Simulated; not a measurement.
Zn3CdSe4: balancing the decomposition

All numbers below come from DFT PBE, scalar-relativistic, plane waves, PAW. Settings: cutoff 420 eV, Γ-centred meshes spaced at most about 0.3 Å⁻¹ (2π included), Gaussian smearing. No spin polarisation.

Energies over the elements count from the elements' standard structures at the same level, with no fitted energy shifts.

All energies are static (0 K, no zero-point motion). The reference form of Se is held partly by dispersion forces, which this level lacks.

A trial structure of Zn3CdSe4 (reached from: Zn and Cd ordered on wurtzite sites; relaxed: space group P3m1 (No. 156), a = 4.121 Å, c = 13.624 Å) has a formation energy of -0.672 eV/atom. At its composition the lowest mixture among the elements and 8 reference phases computed alike (others may be missing) consists of these:

| phase | source | ΔE_f (eV/atom) |
| --- | --- | --- |
| CdSe (F-43m) | Materials Project | -0.633 |
| ZnSe (F-43m) | Materials Project | -0.713 |

Task: Write the balanced decomposition and find its energy per atom, per formula unit and per mole of formula units.

Result: Balancing Zn, Cd and Se gives Zn3CdSe4 → CdSe + 3 ZnSe. The left side holds 8 atoms, and the products take 2/8 (CdSe) and 6/8 (ZnSe) of them. The mixture therefore lies at 2/8 × (-0.633) + 6/8 × (-0.713) = -0.693 eV/atom. The reaction energy is -0.693 − (-0.672) = -0.021 eV/atom. Times 8 atoms that is -0.168 eV per Zn3CdSe4, and times 96.485 it is -16 kJ per mole of Zn3CdSe4. Decomposition is downhill, so the trial structure is unstable against this mixture. A margin this small is within the errors of the functional.
